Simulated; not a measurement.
# ReO3-type VF3

Method: PBEsol, scalar-relativistic; collinear spin; PAW, 420 eV, 8×8×8 k-mesh, Gaussian smearing of 0.05 eV; PAW files: the program's generated set soft_2.

```cif
data_structure
_symmetry_space_group_name_H-M 'P 1'
_symmetry_Int_Tables_number 1
_cell_length_a 3.8323
_cell_length_b 3.8323
_cell_length_c 3.8323
_cell_angle_alpha 90.000
_cell_angle_beta 90.000
_cell_angle_gamma 90.000
_cell_volume 56.28
loop_
_atom_site_label
_atom_site_type_symbol
_atom_site_fract_x
_atom_site_fract_y
_atom_site_fract_z
_atom_site_occupancy
V1 V 0.00000 0.00000 0.00000 1
F1 F 0.50000 0.00000 0.00000 1
F2 F 0.00000 0.00000 0.50000 1
F3 F 0.00000 0.50000 0.00000 1
```

This is a trial structure; measured cells of the compound in the Crystallography Open Database are in space group R-3c. The ideal cubic cell shuts out tilts of the octahedra, which such structures often take.

Magnetic state: ferromagnetic, site spin moments V 1.49 μB.

Path: Γ–X–M–Γ–R–X | R–M, with Γ = (0.000, 0.000, 0.000), X = (0.000, 0.500, 0.000), M = (0.500, 0.500, 0.000), R = (0.500, 0.500, 0.500) in reciprocal vectors of the calculation's cell.

Question: Is it a metal or an insulator, and if it has a gap, where are the band edges on this path?

Answer: A metal: bands cross the Fermi level.

Levels between -6 and 3 eV from the Fermi level at the path's named points:
| point | spin | below E_F (eV) | above E_F (eV) |
| --- | --- | --- | --- |
| Γ | up | -5.21 -5.21 -5.21 -5.16 -5.16 -5.16 -1.20 -1.20 -1.20 | 0.74 0.74 |
| Γ | down | -5.16 -5.16 -5.16 -5.13 -5.13 -5.13 | 0.94 0.94 0.94 1.86 1.86 |
| X | up | -5.37 -5.17 -5.17 -1.17 -0.11 -0.11 | 0.75 2.42 |
| X | down | -5.87 -5.87 -5.31 -5.13 -5.13 | 0.96 1.87 1.89 1.89 |
| M | up | -5.70 -5.70 -4.52 -0.10 -0.10 | 0.50 1.51 |
| M | down | -5.84 -5.84 -5.63 -5.63 -4.47 | 1.91 1.91 2.54 2.60 |
| R | up | -4.52 -4.52 -4.52 | 0.50 0.50 0.50 |
| R | down | -4.46 -4.46 -4.46 | 2.56 2.56 2.56 |

The run wasn't fully tested for a lower electronic state. Site moments are of spin, integrated over atomic spheres. Compounds of this kind are often insulators, Mott or charge-transfer ones with an open 3d shell, so the metal found may come from the functional, which lacks a U or exact exchange, or from the structure. Only parallel moments were tried, so the real magnetic order may be another.

Timing: the run behind this (4 atoms in its input, 2 SCF iterations) took 1.8 s of wall time on 4 threads (processor not recorded). The program was a development build.
